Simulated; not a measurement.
**TbS in the CsCl-type structure**

Method: PBE, scalar-relativistic; collinear spin; PAW, 420 eV, 10×10×10 k-mesh, Gaussian smearing of 0.05 eV. The datasets are the program's generated set soft_2.

```cif
data_structure
_symmetry_space_group_name_H-M 'P 1'
_symmetry_Int_Tables_number 1
_cell_length_a 3.4457
_cell_length_b 3.4457
_cell_length_c 3.4457
_cell_angle_alpha 90.000
_cell_angle_beta 90.000
_cell_angle_gamma 90.000
_cell_volume 40.91
loop_
_atom_site_label
_atom_site_type_symbol
_atom_site_fract_x
_atom_site_fract_y
_atom_site_fract_z
_atom_site_occupancy
Tb1 Tb 0.00000 0.00000 0.00000 1
S1 S 0.50000 0.50000 0.50000 1
```

This is a trial structure; measured cells of the compound in the Crystallography Open Database are in space group Fm-3m (rock salt).

Magnetic state: ferromagnetic, site spin moments Tb 5.84 μB.

Question: Which orbitals carry the states at the Fermi level, and how many states are there?

Answer: Within 0.1 eV of it: Tb 4f 75 %, Tb 5d 22 % (shares among the projected shells; no valence p shell of Tb is among them). The density of states at the Fermi level is about 4.4 states/eV per cell, averaged over 0.3 eV.

Density of states (tetrahedra, averaged over 0.4 eV; states/eV per cell of 2 atoms; energy in eV from the Fermi level; projections on Löwdin-orthogonalised atomic orbitals, summed over sites):

```tsv
E	total	Tb 4f down	Tb 4f up	S 3p	Tb 5d up	Tb 5d down
-6.45	0.2	0.0	0.0	0.1	0.0	0.0
-6.05	0.6	0.0	0.0	0.4	0.1	0.0
-5.65	2.0	0.0	0.1	1.2	0.3	0.2
-5.25	2.4	0.0	0.1	1.5	0.2	0.3
-4.85	1.9	0.0	0.3	1.1	0.1	0.2
-4.45	3.8	0.0	2.5	1.0	0.1	0.1
-4.05	10.7	0.0	9.5	0.9	0.1	0.1
-3.65	3.7	0.0	2.4	1.0	0.1	0.1
-3.25	3.7	0.0	2.1	1.2	0.1	0.1
-2.85	2.7	0.1	0.4	1.9	0.2	0.2
-2.45	0.7	0.0	0.1	0.5	0.1	0.0
-2.05	0.1	0.0	0.0	0.1	0.0	0.0
-1.65	0.0	0.0	0.0	0.0	0.0	0.0
-1.25	0.0	0.0	0.0	0.0	0.0	0.0
-0.85	0.2	0.0	0.0	0.0	0.2	0.0
-0.45	1.3	0.6	0.0	0.0	0.5	0.2
-0.05	5.3	4.1	0.0	0.1	0.8	0.3
0.35	6.4	5.5	0.0	0.1	0.4	0.3
0.75	7.4	6.3	0.0	0.1	0.3	0.6
1.15	1.3	0.5	0.0	0.1	0.2	0.4
1.55	0.8	0.1	0.0	0.0	0.3	0.3
1.95	1.9	0.0	0.0	0.1	1.2	0.2
2.35	1.7	0.0	0.0	0.1	0.9	0.3
2.75	2.8	0.0	0.0	0.1	0.7	1.3
3.15	1.9	0.0	0.0	0.1	0.4	0.8
3.55	1.8	0.0	0.0	0.2	0.5	0.6
3.95	1.4	0.0	0.0	0.2	0.6	0.4
```

Without a U the open 4f shell is pinned at the Fermi level, an artefact: in the real crystal it splits into occupied and empty levels away from it, and its large orbital moment is missing here. Scalar-relativistic only: spin–orbit splittings of the heavy atoms' levels are missing. The run wasn't fully tested for a lower electronic state. The order of the orbitals lowers the symmetry, along an axis that is one of several equivalent ones. Site moments are of spin, integrated over atomic spheres. The moments were started parallel, and the real magnetic order may be another.

The state of the open shells isn't shown to be the lowest, and forces and pressures are less sure for it.

Run time: the run behind this (2 atoms in its input, 3 SCF iterations) needed 19 s of wall time on 2 threads of Arm Neoverse V1, with a peak memory of 0.55 GiB. Launch command: `dft run input.yaml --threads 2 --pin off --max-ram 2662MiB --backend cpu --events-out ev --progress --plain --runs-dir out`. The host was shared, so the time is rough. The program was a development build.
